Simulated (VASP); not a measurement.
Crystal: RuF5.

```
Ru F
1.0
     4.85666    0.00000    0.00000
     0.00000    4.85666    0.00000
     0.00000    0.00000    3.58882
Ru F
1 5
Direct
  0.50000 0.50000 0.00000
  0.80928 0.50000 0.00000
  0.19072 0.50000 0.00000
  0.50000 0.19072 0.00000
  0.50000 0.80928 0.00000
  0.50000 0.50000 0.50000
```

The cell was built by a generator and needn't be a form met in nature.

* Program: VASP 6.6.1
* Task: relaxation of cell and atoms
* Functional: PBE
* Potentials or basis: VASP PAW PBE potentials, release 64 (Ru_pv, F)
* Cutoff: 520 eV
* k mesh: 3 × 3 × 4
* Occupations: gaussian, width 0.15 eV
* Spin: no spin polarisation

At the start: pressure 134.9 GPa; volume 14.11 Å³/atom.

Problem. Where does the relaxation end?

Solution. Over 24 steps the energy falls by 2707.0 meV/atom and the volume is 20.96 Å³/atom (+48.6 %); space group P4/mmm (No. 123, to 0.05 Å).

Step by step:
```
step  energy change (eV)  largest force (eV/Å)  pressure (GPa)  volume (Å³)
   1              0.0000               24.4256          134.95        84.65
   2            730.4658              258.9237           22.40       312.90
   3          10577.1592             3429.1230          135.10      2423.32
   4            643.6085               18.7049         -107.58       409.75
   5            169.1171                1.0596         -104.67       374.95
   6             78.9795                0.5215         -104.03       343.06
   7             67.6953                0.1184          -99.78       327.77
   8             62.3393                0.1324          -97.56       320.28
   9            346.3066              393.3101         1309.26        66.40
  10             22.6448                7.7435          -52.81       240.34
  11              4.9044                8.5227          -38.14       213.25
  12              1.0711               22.9670           12.41       174.53
  13              0.4751               17.9748           -3.89       184.55
  14             -8.8563                5.3007          -18.31       169.94
  15            -11.2479                1.1547          -22.78       161.23
  16            -12.1108                2.8385          -23.03       144.68
  17            -15.3144                2.5352            5.40       115.41
  18            -15.3309                2.4648            3.30       117.34
  19            -16.0811                0.7559            2.02       121.22
  20            -16.2036                0.9208            2.81       124.41
  21            -16.2149                0.5557            2.52       123.75
  22            -16.2382                0.0114           -0.62       125.97
  23            -16.2383                0.0407           -0.43       125.82
  24            -16.2422                0.0598           -0.34       125.77
```

Final structure:
```
Ru F
1.0
     5.73352    0.00000    0.00000
     0.00000    5.73352    0.00000
     0.00000    0.00000    3.82585
Ru F
1 5
Direct
  0.50000 0.50000 0.00000
  0.18320 0.50000 0.00000
  0.81680 0.50000 0.00000
  0.50000 0.81680 0.00000
  0.50000 0.18320 0.00000
  0.50000 0.50000 0.50000
```

Caveat: the k mesh is coarse (spacing up to 0.44 Å⁻¹), so the values aren't converged; the volume moved by over 15 % at a fixed basis, so the end points are rough; an odd number of electrons without spin polarisation forces a metal; a magnetic or distorted state may lie lower.

Time and hardware: the PBE cell relaxation behind this (6 atoms in its input) needed 4.4 min on one MPI rank of Intel Xeon 6975P-C (Granite Rapids). The command was `mpirun -np 1 vasp_std > vasp.out`. The host was shared with other jobs.
